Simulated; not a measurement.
**HfSiO4: rattling a relaxed structure**

The structure comes from a generated guess, relaxed at this level; another structure or a mixture of phases may lie lower.

Method: DFT PBE, scalar-relativistic, plane waves, PAW. Plane waves to 420 eV, a k mesh through Γ of 6×6×6 on the computed 6-atom cell and Gaussian smearing (0.02 eV); no spin polarisation.

The cell below (6 atoms, space group I-4 (No. 82)) is relaxed within its symmetry.

```
CELL_PARAMETERS angstrom
-2.91621 2.91621 4.13181
2.91621 -2.91621 4.13181
2.91621 2.91621 -4.13181
ATOMIC_POSITIONS crystal
Hf 0.25000 0.75000 0.50000
Si 0.00000 0.00000 0.00000
O 0.65752 0.87858 0.76433
O 0.12142 0.88575 0.77895
O 0.11425 0.89319 0.23567
O 0.10681 0.34248 0.22105
```

For the test a repeat of it with 12 atoms (edges 5.84, 5.84, 8.25 Å) was strained at random (σ = 1.5 % a component), the atoms were moved at random (σ = 0.05 Å), and all was relaxed again on a coarse 2×2×2 mesh (in the run’s order of axes) with 0.10 eV smearing, with no symmetry imposed.

These runs have no spin–orbit coupling, which can matter for Hf.

Q: Does it come back?

A: It returns, within 1 meV/atom of the unmoved cell on that mesh and with the same symmetry when read at 0.1 Å (C2 at 0.01 Å, so small strains and shifts remain). No instability shows in this cell; modes of other wave vectors, which need another repeat, aren't tested.

Wall-clock times, where recorded: PBE single point (12 atoms), 13 s; PBE cell relaxation (2 runs, 6 to 12 atoms), 1.7 to 2.2 min each. They ran on one thread of Intel Xeon at 2.5 GHz (Skylake/Cascade Lake). Launch command: `dft run input.yaml --threads 1 --pin off --max-ram 2560MiB --backend cpu --events-out ev --progress --plain --runs-dir out`. Each time covers all that its run computed. The hosts were shared, and the program was a development build.
